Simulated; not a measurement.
Cu Kα1 powder pattern (kinematic, no thermal factors).
2θ (°) (relative intensity): 11.51 (10), 21.87 (100), 23.13 (56), 24.78 (69), 32.05 (42), 38.37 (88), 40.19 (4), 41.66 (91), 44.60 (15), 45.28 (56), 46.22 (13), 50.83 (12), 52.67 (2), 52.90 (2), 57.92 (34), 60.26 (13), 61.58 (11), 64.81 (24), 65.44 (11), 69.39 (15), 71.63 (36), 73.95 (2), 74.24 (13), 77.90 (14), 78.20 (3), 79.95 (1), 82.18 (10), 86.33 (5), 86.53 (9), 86.81 (9), 87.48 (4)

The pattern is computed from a structure relaxed with DFT PBE, scalar-relativistic, plane waves, PAW. No spin polarisation. Its elements are Cd, Hg, Te.

Give the structure.

CdHgTe2.
Space group P3m1 (No. 156). a = 4.688 Å, b = 4.688 Å, c = 7.684 Å, α = 90.00°, β = 90.00°, γ = 120.00°
```
atom  site  symmetry       x       y       z
  Cd    1b       3m. 0.3333  0.6667  0.9994
  Hg    1c       3m. 0.6667  0.3333  0.5005
  Te    1b       3m. 0.3333  0.6667  0.3741
  Te    1c       3m. 0.6667  0.3333  0.8761
```

A pattern alone doesn't exclude other cells with like lines; this is the one computed.

The cell was found from a structure generator's guess, not taken from experiment.

Wall-clock times with 4 atoms in the input, where recorded: PBE cell relaxation, 2.7 min; PBE single point, 4.5 min. They ran on one thread of Arm Neoverse V2. This isn't a like-for-like benchmark. The hosts were shared, so the times are rough. The program was a development build.
